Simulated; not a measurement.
# Settings compared: LiVO2

Launch command:

```bash
dft run input.yaml --threads 1 --pin off --max-ram 2560MiB --backend cpu --events-out ev --progress --plain --runs-dir out
```

input.yaml:

```yaml
crystal:
  lattice:
    - [4.918194, 0.0, 0.0]
    - [-0.952065, 5.175379, 0.0]
    - [0.0, 0.0, 18.22979291]
  atoms:
    - { symbol: V, position: [0.646654, 0.457385, 0.49236868], spin: 1.4 }
    - { symbol: O, position: [0.035568, 0.691052, 0.50640855], spin: -0.3 }
    - { symbol: O, position: [0.325427, 0.254519, 0.4662697] }
    - { symbol: Li, position: [0.420056, 0.953369, 0.5337303] }
kpoints:
  mp_grid: { grid: [4, 4, 1], shift: [0.0, 0.0, 0.0] }
magnetization:
  spin_polarized: true
scf:
  occupations: { method: cold, width: 0.2087 }
hamiltonian:
  pseudopotentials: { kind: paw }
  xc: pbe
efield:
  axis: 3
  dipole_correction: true
  amplitude: 0.155
basis:
  ecutwfc: 420
output:
  forces: true
  stress: true
  eigenvalues: true
  write_density: true
  write_potential: true
  elf: true
  volumetric_format: npy
```

Origin of the cell: a slab in vacuum, so it need not be a known compound.

Output of this run (shortened):

```
Pseudopotentials: kind: paw
Pseudopotential: V, paw, valence charge 13, recommended cutoff 420 eV (normal), V.paw
Pseudopotential: O, paw, valence charge 6, recommended cutoff 420 eV (normal), O.paw
Pseudopotential: Li, paw, valence charge 3, recommended cutoff 420 eV (normal), Li.paw
Functional definition: PBE
  exchange = pbe_x(kappa = kappa, mu = beta*pi^2/3)
  correlation = pbe_c(beta = beta)
Crystal: 4 atoms, lattice volume = 464.012 Å³
Basis set: ecut = 420 eV, 9051 PW (Γ), exchange–correlation on 72×72×250 points (8 copies of the dense FFT grid, shifted against one another)
Bands: 19, of which v1, the nominal top of the filled ones, is band 14 counted from 1 (13 counted from 0)
Symmetry: 1 space group operations
k-points: 10 of 16 (time reversal used)
[… 7 lines left out …]
Initial density: superposition of atomic densities (neutral atoms: chi_scale 0, normalization atom, screened)
Starting moments: Σ|m| = 1.7 μB on 2 of 4 sites
Functional: x = pbe(κ = 0.804, μ = 0.219515), c = pbe(β = 0.066725)
SCF iter   1: F=—  HF=-4250.184446 eV  Δρ=2.91e-2  dr2=1.77e1  dr2_m=4.68e-1  M=1.994 μB ∫|m|=2.596 μB  p=0.067 e·Å  D=2.63e-2 V/Å  ΔV_dip=-0.48 eV  dr2_dipole=1.56e-1  V_vac-E_F(+/−)=7.10/5.15 eV
SCF iter   2: F=—  HF=-4248.508203 eV  Δρ=1.30e-2  dr2=3.67e0  dr2_m=2.23e-1  M=1.999 μB ∫|m|=2.612 μB  p=0.143 e·Å  D=5.58e-2 V/Å  ΔV_dip=-1.02 eV  dr2_dipole=4.99e-2  V_vac-E_F(+/−)=6.35/4.93 eV  defer=10
SCF iter   3: F=—  HF=-4248.719748 eV  Δρ=6.74e-3  dr2=3.89e-1  dr2_m=6.88e-2  M=2.000 μB ∫|m|=2.785 μB  p=0.243 e·Å  D=9.47e-2 V/Å  ΔV_dip=-1.73 eV  dr2_dipole=3.45e-3  V_vac-E_F(+/−)=5.46/4.75 eV  defer=10
SCF iter   4: F=—  HF=-4248.766130 eV  Δρ=2.81e-3  dr2=9.77e-2  dr2_m=8.91e-3  M=2.000 μB ∫|m|=2.935 μB  p=0.290 e·Å  D=1.13e-1 V/Å  ΔV_dip=-2.06 eV  dr2_dipole=2.67e-3  V_vac-E_F(+/−)=5.04/4.66 eV  defer=10
SCF iter   5: F=—  HF=-4248.772598 eV  Δρ=1.90e-3  dr2=1.35e-2  dr2_m=6.39e-3  M=2.000 μB ∫|m|=3.074 μB  p=0.326 e·Å  D=1.27e-1 V/Å  ΔV_dip=-2.32 eV  dr2_dipole=9.85e-7  V_vac-E_F(+/−)=4.77/4.65 eV  defer=10
[… 12 lines left out …]
SCF iter  18: F=—  HF=-4248.741287 eV  S|Δr|=    0.00e0  Δρ=5.33e-5  dr2=7.39e-6  dr2_m=3.53e-6  M=2.000 μB ∫|m|=3.052 μB  p=0.331 e·Å  D=1.29e-1 V/Å  ΔV_dip=-2.35 eV  dr2_dipole=5.46e-8  V_vac-E_F(+/−)=4.71/4.62 eV  defer=10
SCF iter  19: F=—  HF=-4248.741306 eV  S|Δr|=    0.00e0  Δρ=3.70e-5  dr2=3.20e-6  dr2_m=1.67e-6  M=2.000 μB ∫|m|=3.052 μB  p=0.330 e·Å  D=1.29e-1 V/Å  ΔV_dip=-2.35 eV  dr2_dipole=2.40e-8  V_vac-E_F(+/−)=4.71/4.62 eV  defer=10
SCF iter  20: F=—  HF=-4248.741311 eV  S|Δr|=    0.00e0  Δρ=1.91e-5  dr2=3.76e-6  dr2_m=2.10e-7  M=2.000 μB ∫|m|=3.051 μB  p=0.330 e·Å  D=1.29e-1 V/Å  ΔV_dip=-2.35 eV  dr2_dipole=1.99e-9  V_vac-E_F(+/−)=4.71/4.62 eV  defer=10
SCF iter  21: F=—  HF=-4248.741312 eV  S|Δr|=    0.00e0  Δρ=5.44e-6  dr2=3.51e-7  dr2_m=1.60e-8  M=2.000 μB ∫|m|=3.051 μB  p=0.330 e·Å  D=1.29e-1 V/Å  ΔV_dip=-2.35 eV  dr2_dipole=1.75e-15  V_vac-E_F(+/−)=4.71/4.62 eV  defer=10
SCF iter  22: F=-4248.741313 eV  HF=-4248.741313 eV  S|Δr|=    0.00e0  Δρ=1.66e-6  dr2=9.88e-9  dr2_m=3.11e-9  M=2.000 μB ∫|m|=3.051 μB  p=0.330 e·Å  D=1.29e-1 V/Å  ΔV_dip=-2.35 eV  dr2_dipole=3.58e-15 […]
WARN: The output density's exchange-correlation potential varies sharply where the density is thin. Do not read a vacuum level from v_tot or v_xc, or from such a field of the output density. […]
SCF 1 converged in 22 iterations: F = -4248.741313 eV  dr2 = 9.88e-9
this state was not tested for a lower state beside it, because cold or Methfessel-Paxton smearing, or corrected tetrahedra, fill the levels in a way that the test cannot read (fill_not_monotonic; see scf.lower_state_search)
SCF converged after 22 iterations
Magnetization: 1.9998 μB (14.9999 up, 13.0001 down)
Absolute magnetization: 3.0510 μB (∫|ρ↑−ρ↓|, with the PAW one-centre terms)
Spin contamination: 0.1541 ħ² per cell (⟨S²⟩ above its minimum at these occupations)
Per-site moments (μB) at R_I (Å): [(1.421334, 0.743834), (-0.268379, 0.863794), (-0.186384, 0.743834), (0.013894, 0.875744)]
Free energy (F): -4248.741313 eV
Harris-Foulkes:  -4248.741313 eV  (|F-HF|=3.37e-8)
Internal energy: -4248.767578 eV  (E = F + TS)
E sigma→0 (E₀):  -4248.750068 eV
Entropy (-TS):   0.026266 eV (6.566 meV/atom)
Fermi energy:    -3.587273 eV
Dipole field:    D = 0.128668 V/Å  (p = 0.329943 e·Å, saw-weighted, corrected)
Work function:   not extracted (applied field tilts the vacuum); planar V_es + V_field profile in the machine report
Levels:          The Fermi level and band energies are counted from a zero that moves with the ramp; work functions are not
--- Per-component energies (eV) ---
  E_band       = -633.467950
  E_kinetic    = 690.926435
  E_local      = -9578.221413  (includes V_loc(G=0)·N_el)
  E_nonlocal   = 19.784722
  E_hartree    = 4436.416618
  E_xc         = -281.484597
  E_vxc        = -357.331049  (∫ρ·V_xc dr)
  E_paw        = -1449.271519  (= ΣΔE_a)
  E_vpaw       = -281.375734  (= ΣTr[D̂ρ^β])
[… 7 lines left out …]
--- Forces (eV/Å), atoms counted from 1 ---
  atom   1  V      0.379796     0.485289    -0.913757
  atom   2  O     -2.531956    -1.742085     0.320323
  atom   3  O      3.716528     1.548873     1.527925
  atom   4  Li    -1.564366    -0.292064    -0.934480
  max |Σ_I F_I| component: 1.31e-5 eV/Å
--- Stress (GPa, compression-positive) ---
       -5.053708      -2.579167      -1.241555
       -2.579166      -1.338092      -0.484457
       -1.241554      -0.484456      -0.466178
  P = ⅓ Tr σ = -2.2860 GPa (-22.860 kbar)
```

The same input was run again with these changes:

1. `basis.ecutrho_ratio` default → 6; `scf.mixing.preconditioner` default → ldos; `scf.convergence.dr2_threshold` default → 1.0e-09
2. `scf.n_extra_bands` default → 2; `scf.eigensolver.kind` default → davidson
3. `hamiltonian.hubbard` default → { sites: [{ species: V, l: d, u_eff: 8.0 }], double_counting: fll }; `crystal.symmetry` default → { detect: false }
4. `hamiltonian.dispersion` default → d4

```csv
run,end,SCF iterations,P (GPa),max force component (eV/Å),gap on mesh (eV),moment (μB),ΔE(σ→0) (meV/atom)
base,converged,22,-2.29,3.717,–,2.00,0
1,converged,24,-2.29,3.717,–,2.00,0.00
2,converged,27,-2.29,3.716,–,2.00,0.00
3,converged,50,-1.00,1.742,–,2.00,–
4,converged,22,-2.32,3.713,–,2.00,–
```

Energies are compared only where functional, datasets, charge and starting cell are the same.

Caveats of the base run: one start, so the magnetic state may not be the lowest; stress and pressure are means over slab and vacuum; the exchange-correlation potential is rough where the density is thin; the k mesh is coarse if the cell is a metal; wide smearing.

The base run ran for 37 s on 1 thread of Arm Neoverse V2, with other jobs on the host, peak memory 0.61 GiB, from the program's own first density.
